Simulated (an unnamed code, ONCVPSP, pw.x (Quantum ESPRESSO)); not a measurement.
## From atom to crystal: ONCV potential for Cu (Z = 29)

ONCVPSP 4.0.1.1 (patched build) input, shortened (lines: element, Z, core and valence counts, functional; n l f; lmax; l rc ep ncon nbas qcut; lloc lpopt rc5 dvloc0; l nproj debl; icmod fcfact rcfact), PBE, scalar-relativistic:

```
  Cu 29.00    3    4        4      upf
    1    0    2.00
    2    0    2.00
    2    1    6.00
    3    0    2.00
    3    1    6.00
    3    2   10.00
    4    0    1.00
    2
    0    1.10    0.00    4    7   13.50
    1    1.10    0.00    4    9   14.60
    2    1.40    0.00    4    9   12.10
    4    5    1.00    3.00
    0    2    1.40
    1    2    1.00
    2    2    1.70
    3    5.00    1.20
```

In the p channel the program set the typed energies aside and used -2.651, 0.250 Ha.

Crystal test: bcc Cu in pw.x 7.5, no spin, 16³ k-points, Fermi–Dirac smearing 0.01 Ry, cutoffs 155/620 Ry. The lattice is a test structure that the element need not adopt, and mesh and smearing are coarse.

pw.x input:

```
&control
  calculation='scf', prefix='x', pseudo_dir='./', outdir='./tmp', tstress=.true., disk_io='none'
/
&system
  ibrav=0, nat=1, ntyp=1, ecutwfc=155, ecutrho=620, nbnd=18,
  occupations='smearing', smearing='fd', degauss=0.01
/
&electrons
  conv_thr=1e-09, mixing_beta=0.4, electron_maxstep=70
/
ATOMIC_SPECIES
Cu 1.0 Cu.UPF
CELL_PARAMETERS angstrom
  -1.44301036 1.44301036 1.44301036
  1.44301036 -1.44301036 1.44301036
  1.44301036 1.44301036 -1.44301036
ATOMIC_POSITIONS crystal
Cu 0.0000 0.0000 0.0000
K_POINTS automatic
16 16 16 0 0 0
```

```bash
pw.x < Cu.scf.in > Cu.scf.out
```

Q: How does the run end?

A: It converges; the pressure is -3.74 GPa against -0.10 GPa from all-electron LAPW. This is a poor potential for the solid. Atomic configuration tests: 1 of 4 tests not solved or not reliable. The log shows:

```
     scf convergence threshold =      1.0E-09
     Exchange-correlation= PBE
     number of k points=   145  Fermi-Dirac smearing, width (Ry)=  0.0100
     iteration #  1     ecut=   155.00 Ry     beta= 0.40
     total energy              =    -390.90718119 Ry
     estimated scf accuracy    <       0.30438858 Ry
     iteration #  2     ecut=   155.00 Ry     beta= 0.40
     total energy              =    -390.99116989 Ry
     estimated scf accuracy    <       0.12490479 Ry
     iteration #  3     ecut=   155.00 Ry     beta= 0.40
     total energy              =    -391.00927465 Ry
     estimated scf accuracy    <       0.00200832 Ry
     iteration #  4     ecut=   155.00 Ry     beta= 0.40
     total energy              =    -391.00991317 Ry
     estimated scf accuracy    <       0.00087799 Ry
     [... 5 iterations left out ...]
     iteration # 10     ecut=   155.00 Ry     beta= 0.40
     total energy              =    -391.00989839 Ry
     estimated scf accuracy    <       0.00000003 Ry
     iteration # 11     ecut=   155.00 Ry     beta= 0.40
     total energy              =    -391.00989838 Ry
     estimated scf accuracy    <       0.00000003 Ry
     iteration # 12     ecut=   155.00 Ry     beta= 0.40
     total energy              =    -391.00989838 Ry
     estimated scf accuracy    <          4.4E-09 Ry
     iteration # 13     ecut=   155.00 Ry     beta= 0.40
     the Fermi energy is    16.2956 ev
!    total energy              =    -391.00989838 Ry
     estimated scf accuracy    <          4.4E-11 Ry
     smearing contrib. (-TS)   =      -0.00166968 Ry
     The total energy is F=E-TS. E is the sum of the following terms:
     one-electron contribution =    -233.67285404 Ry
     hartree contribution      =     127.96410984 Ry
     xc contribution           =     -44.40946560 Ry
     ewald contribution        =    -240.89001890 Ry
     convergence has been achieved in  13 iterations
          total   stress  (Ry/bohr**3)                   (kbar)     P=      -37.40
     Message from routine punch:
     Nothing written, as per user request (disk_io='none')
```

Cost: one of the runs behind this, made with ONCVPSP, took 3.6 s of wall time on one thread of Arm Neoverse V2. The command was `oncvpsp.x < Cu.dat > Cu.out`. The host was shared with other jobs.
